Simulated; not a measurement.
P started on a Se site in wurtzite CdSe, 96 atoms, charge 0

These are results of DFT, PBEsol, PAW, plane waves, not measurements.

Command:

```sh
dft run in.yaml --threads 8 --pin off --max-ram 118750MiB --runs-dir r --events-out ev --progress --plain --backend cuda --devices 0,
```

The input less its lattice and atoms (starting moments on atoms near the defect: 1 μB in all):

```yaml
crystal:
  symmetry: { detect: false }
kpoints:
  mp_grid: { grid: [1, 1, 1], shift: [0.25, 0.25, 0.25] }
hamiltonian:
  xc: pbesol
magnetization:
  spin_polarized: true
scf:
  occupations: { method: fermi_dirac, width: 0.01 }
relax:
  f_tol: 0.03
  max_steps: 80
  escape_saddle: false
  adjacent_minimum: "off"
output:
  forces: true
  eigenvalues: true
  populations: true
```

Start:

```xyz
96
Lattice="12.9067 0.0000 0.0000 0.0000 14.9033 0.0000 0.0000 0.0000 14.0415" Properties=species:S:1:pos:R:3 pbc="T T T"
Cd   12.8829    2.4685    0.0237
Cd   12.8959    2.4695    7.0251
Cd    4.2918    2.4842    0.0043
Cd    4.3028    2.5009    7.0098
Cd    2.1698    6.1975   14.0314
Cd    2.1323    6.2318    7.0143
Cd   12.9041    9.9153   14.0275
Cd   12.9037    9.9438    7.0294
Cd    8.5991    2.5061    0.0024
Cd    8.6187    2.4458    7.0254
Cd    6.4593    6.1907    0.0051
Cd    6.4065    6.2403    7.0748
Cd    4.3076    9.9246   13.9997
Cd    4.3010    9.9339    7.0172
Cd    2.1614   13.6618    0.0226
Cd    2.1338   13.6764    7.0692
Cd   10.7329    6.2033   14.0365
Cd   10.7554    6.2030    7.0390
Cd    8.5840    9.9661   14.0221
Cd    8.5900    9.9173    7.0152
Cd    6.4169   13.6791    0.0168
Cd    6.4299   13.6602    7.0086
Cd   10.7633   13.6377    0.0179
Cd   10.7670   13.6484    6.9957
Cd    2.1877    1.2441    3.4788
Cd    2.1515    1.2306   10.5272
Cd    0.0206    5.0067    3.5214
Cd   12.8846    4.9825   10.5525
Cd    6.4383    1.2364    3.5239
Cd    6.4298    1.2500   10.5542
Cd    4.2987    4.9948    3.5170
Cd    4.2732    4.9313   10.4986
Cd    2.1448    8.6696    3.5450
Cd    2.0926    8.7037   10.5159
Cd    0.0155   12.3852    3.4619
Cd    0.0237   12.4149   10.4930
Cd   10.7336    1.2538    3.5207
Cd   10.7414    1.1798   10.5227
Cd    8.6284    4.9455    3.4906
Cd    8.5536    4.9640   10.5399
Cd    6.4665    8.7167    3.4835
Cd    6.4674    8.6918   10.5075
Cd    4.3150   12.4027    3.5188
Cd    4.3318   12.4243   10.5247
Cd   10.7379    8.6703    3.4994
Cd   10.7921    8.6736   10.5480
Cd    8.6031   12.4448    3.4754
Cd    8.5826   12.4539   10.5364
Se    0.0244    2.4948    2.6567
Se   12.8948    2.4874    9.6436
Se    4.3575    2.4669    2.6424
Se    4.3188    2.4774    9.6501
Se    2.1439    6.1835    2.6379
Se    2.1300    6.1936    9.6328
Se    0.0248    9.9091    2.6526
Se   12.9042    9.9584    9.6524
Se    8.5748    2.5239    2.6309
Se    8.6101    2.4858    9.6739
Se    6.4703    6.2096    2.6388
Se    6.4719    6.1867    9.6820
Se    4.2965    9.9193    2.6383
Se    4.3118    9.9024    9.6523
Se    2.1488   13.6461    2.6236
Se    2.1923   13.6487    9.6634
Se   10.7519    6.2063    2.5996
Se   10.7872    6.2173    9.6599
Se    8.5800    9.9380    2.6288
Se    8.5952    9.9394    9.6401
Se    6.4429   13.6659    2.6626
Se    6.4424   13.6486    9.7174
Se   10.7860   13.6748    2.6503
Se   10.7418   13.6695    9.6742
Se    2.1104    1.2453    6.1051
Se    2.1542    1.2551   13.1246
Se    0.0059    4.9775    6.1309
Se   12.8818    4.9619   13.1887
Se    6.4645    1.2380    6.1251
Se    6.4638    1.2588   13.1814
Se    4.2993    4.9796    6.1649
Se    4.2858    4.9923   13.1841
Se    2.1115    8.6865    6.1270
Se    2.1415    8.7003   13.1625
Se    0.0105   12.4297    6.1688
Se   12.8947   12.4246   13.2022
Se   10.7429    1.2312    6.1784
Se   10.7571    1.2645   13.1952
Se    8.5885    4.9593    6.1800
Se    8.6213    4.9745   13.1675
Se    6.4526    8.6797   13.1805
Se    4.3037   12.4231    6.1782
Se    4.2795   12.4073   13.1806
Se   10.7397    8.7164    6.1083
Se   10.7583    8.7036   13.1849
Se    8.6401   12.4165    6.1804
Se    8.5784   12.4294   13.1518
P     6.4334    8.6590    6.1585
```

Steps:

| step | energy less the first (eV) | largest force component (eV/Å) |
| --- | --- | --- |
| start | 0.000 | 0.936 |
| 1 | -0.504 | 0.404 |
| 2 | -0.605 | 0.042 |
| 3 | -0.610 | 0.033 |
| 4 | -0.611 | 0.029 |

End:

```xyz
96
Lattice="12.9067 0.0000 0.0000 0.0000 14.9033 0.0000 0.0000 0.0000 14.0415" Properties=species:S:1:pos:R:3 pbc="T T T"
Cd   12.9048    2.4849    0.0019
Cd   12.9039    2.4794    7.0238
Cd    4.3000    2.4820    0.0032
Cd    4.2949    2.4763    7.0279
Cd    2.1446    6.2103    0.0128
Cd    2.1345    6.2150    6.9983
Cd   12.9033    9.9315    0.0058
Cd   12.8916    9.9351    7.0195
Cd    8.5982    2.4897    0.0045
Cd    8.5828    2.5059    7.0199
Cd    6.4451    6.2129   14.0359
Cd    6.3928    6.3513    6.9954
Cd    4.3072    9.9257   14.0317
Cd    4.4041    9.8382    7.0086
Cd    2.1577   13.6513    0.0049
Cd    2.1688   13.6331    7.0225
Cd   10.7461    6.2126    0.0106
Cd   10.7221    6.2228    6.9993
Cd    8.6048    9.9343   14.0404
Cd    8.4624    9.8749    6.9790
Cd    6.4559   13.6540    0.0096
Cd    6.4628   13.6378    7.0004
Cd   10.7550   13.6610    0.0019
Cd   10.7539   13.6700    7.0238
Cd    2.1583    1.2393    3.5123
Cd    2.1555    1.2394   10.5359
Cd   12.8999    4.9722    3.5107
Cd   12.8997    4.9726   10.5335
Cd    6.4555    1.2361    3.5084
Cd    6.4567    1.2397   10.5334
Cd    4.3150    4.9781    3.5190
Cd    4.2966    4.9793   10.5323
Cd    2.1630    8.7051    3.5168
Cd    2.1576    8.6874   10.5303
Cd    0.0033   12.4184    3.5045
Cd    0.0073   12.4171   10.5328
Cd   10.7545    1.2446    3.5105
Cd   10.7576    1.2451   10.5346
Cd    8.5771    4.9850    3.5212
Cd    8.6008    4.9785   10.5244
Cd    6.4383    8.6913    3.6601
Cd    6.4698    8.6937   10.5171
Cd    4.3124   12.3904    3.5179
Cd    4.3206   12.4123   10.5246
Cd   10.7334    8.7074    3.5216
Cd   10.7494    8.6960   10.5236
Cd    8.6128   12.3907    3.5191
Cd    8.6090   12.4096   10.5256
Se    0.0050    2.4820    2.6423
Se    0.0046    2.4835    9.6622
Se    4.3063    2.4881    2.6426
Se    4.3042    2.4857    9.6652
Se    2.1505    6.2118    2.6507
Se    2.1421    6.2067    9.6454
Se   12.9037    9.9305    2.6448
Se    0.0044    9.9348    9.6577
Se    8.6037    2.4942    2.6449
Se    8.6050    2.4877    9.6581
Se    6.4453    6.2329    2.6235
Se    6.4445    6.2033    9.6485
Se    4.3173    9.9206    2.6205
Se    4.3026    9.9297    9.6540
Se    2.1659   13.6544    2.6451
Se    2.1626   13.6569    9.6596
Se   10.7447    6.2130    2.6490
Se   10.7530    6.2108    9.6454
Se    8.5777    9.9187    2.6269
Se    8.6136    9.9410    9.6404
Se    6.4609   13.6525    2.6480
Se    6.4625   13.6643    9.6460
Se   10.7550   13.6619    2.6415
Se   10.7632   13.6653    9.6615
Se    2.1484    1.2226    6.1533
Se    2.1480    1.2354   13.1748
Se   12.8818    4.9643    6.1501
Se   12.8982    4.9695   13.1731
Se    6.4462    1.2338    6.1492
Se    6.4511    1.2376   13.1733
Se    4.2931    4.9585    6.1583
Se    4.2906    4.9652   13.1705
Se    2.1555    8.7084    6.1558
Se    2.1461    8.6898   13.1683
Se    0.0021   12.4247    6.1463
Se    0.0011   12.4180   13.1723
Se   10.7411    1.2578    6.1507
Se   10.7500    1.2450   13.1735
Se    8.5463    4.9986    6.1595
Se    8.5990    4.9696   13.1639
Se    6.4571    8.6923   13.1545
Se    4.3153   12.3683    6.1568
Se    4.3070   12.4160   13.1640
Se   10.7278    8.7148    6.1587
Se   10.7557    8.6910   13.1637
Se    8.6248   12.4031    6.1563
Se    8.6058   12.4212   13.1656
P     6.4540    8.6899    6.1341
```

Self-consistency was reached.

Time: 33 s of wall time on one NVIDIA GB300 with 8 processor threads, on a host shared with other runs; peak host memory 3.2 GiB.

(1) How much energy did the relaxation gain, and which atom moved most?

The moment started at 1 μB and ended at 1.0 μB; no other spin state is shown. The one k point has no symmetry partners, which can distort the end along one axis.

Answers

(1) 0.61 eV in 4 steps, from a start with small random displacements; atom 41 (Cd) moved 0.18 Å, the median atom 0.03 Å (drift of the whole cell removed).
